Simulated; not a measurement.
# AcSi2 (AlB2-type structure)

The computed numbers are results of PBE, scalar-relativistic (no spin polarisation) in a plane-wave PAW code at 600 eV, Γ-centred 7×7×6 mesh, 0.05 eV Gaussian smearing. The datasets are the program's generated set soft_2.

```yaml
crystal:
  lattice:
    - [8.43807, 0.00000, 0.00000]
    - [-2.10952, 3.65379, 0.00000]
    - [0.00000, 0.00000, 4.61132]
  atoms:
    - { symbol: Ac, position: [0.00000, 0.00000, 0.00000] }
    - { symbol: Si, position: [0.16667, 0.66667, 0.50000] }
    - { symbol: Si, position: [0.33333, 0.33333, 0.50000] }
    - { symbol: Ac, position: [0.50000, 0.00000, 0.00000] }
    - { symbol: Si, position: [0.66667, 0.66667, 0.50000] }
    - { symbol: Si, position: [0.83333, 0.33333, 0.50000] }
```

The cell came from substitution into a structure type; whether the compound takes it is for experiment to say.

The cell above (space group P6/mmm at a tolerance of 0.05 Å) comes from a relaxation within its symmetry on a finer mesh. All atoms were then moved at random (spread 0.05 Å) and the cell was relaxed without symmetry at fixed volume.

A non-hydrostatic stress of up to 0.4 GPa remains in this cell.

Problem. What does it relax into?

Solution. It doesn't stay. The energy falls by 1.5 meV/atom and the symmetry goes from P6/mmm to Cmmm (No. 65, tolerance 0.05 Å). It stays metallic. Part of the gain may be the relief of that stress.

The relaxed cell:

```
CELL_PARAMETERS angstrom
8.49051 0.09066 -0.00075
-2.08337 3.60600 0.00029
-0.00041 0.00013 4.61511
ATOMIC_POSITIONS crystal
Ac 0.00245 0.00457 0.99771
Si 0.16824 0.67044 0.50156
Si 0.33678 0.33884 0.49456
Ac 0.50250 0.00411 0.99840
Si 0.66817 0.66945 0.50275
Si 0.83674 0.33873 0.49347
```

Conventional cell at that tolerance: a = 4.16 Å, b = 7.40 Å, c = 4.62 Å, α = 90.00°, β = 90.00°, γ = 90.00°.

For elements this heavy, spin–orbit coupling would shift levels and gaps; it isn't included here. The k-mesh is coarse, so small energy differences aren't converged.

Wall time of the runs with 6 atoms in the input, where recorded: PBE single point, 13 s; PBE fixed-volume relaxation, 3.8 min. They ran on 2 threads of Arm Neoverse V2. Launch command: `dft run input.yaml --threads 2 --pin off --max-ram 3072MiB --backend cpu --events-out ev --progress --plain --runs-dir out`. The times give a sense of scale, and aren't a controlled comparison. The hosts were shared with other jobs. The program was a development build.
